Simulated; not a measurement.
Method: DFT PBE, scalar-relativistic, plane waves, PAW. All cells share a 420 eV cutoff and Γ-centred k meshes spaced at most about 0.3 Å⁻¹ (2π included). Spin is collinear in cells that carry moments; the others ran without spin or lost their moments.

All energies are static (0 K, no zero-point motion).

Problem. Which of these relaxed structures of RuBr4 is the lowest in energy?
A.
(no moments)
```
Ru Br
1.0
    -4.03979    4.03979    4.03979
     4.03979   -4.03979    4.03979
     4.03979    4.03979   -4.03979
Ru Br
1 4
Direct
  0.00000 0.00000 0.00000
  0.33260 0.33260 0.33260
  0.66740 0.00000 0.00000
  0.00000 0.00000 0.66740
  0.00000 0.66740 0.00000
```

B.
(opposed moments near 1.1 μB)
```
Ru Br
1.0
     4.42594   -5.13468    0.00000
     4.42594    5.13468    0.00000
     0.00000    0.00000    7.51637
Ru Br
2 8
Cartesian
  0.0000 0.0000 0.0000
  0.0000 0.0000 3.7582
  4.4259 3.4232 1.8791
  4.4259 -3.4232 1.8791
  4.4259 3.4232 5.6373
  4.4259 -3.4232 5.6373
  2.4172 0.0000 0.0000
  6.4347 0.0000 0.0000
  2.4172 0.0000 3.7582
  6.4347 0.0000 3.7582
```

Solution. B. The other, A, lies 161 meV/atom higher. Forms: B Cmmm; A I-43m. Counting Br atoms around Ru (those within 1.25 times the shortest such distance or 1.15 times the sum of covalent radii): B has Ru 6; A has Ru 4. Both come from invented guesses.

No dispersion correction is applied, so the spacing and binding between layers, chains or molecules are poorly described (Cmmm, I-43m), and this can change margins and order among such cells. Another magnetic order may lie lower. Cells relaxed within their symmetry can be saddle points. Some candidate types were left out of the draw beforehand, so a known form may be missing.
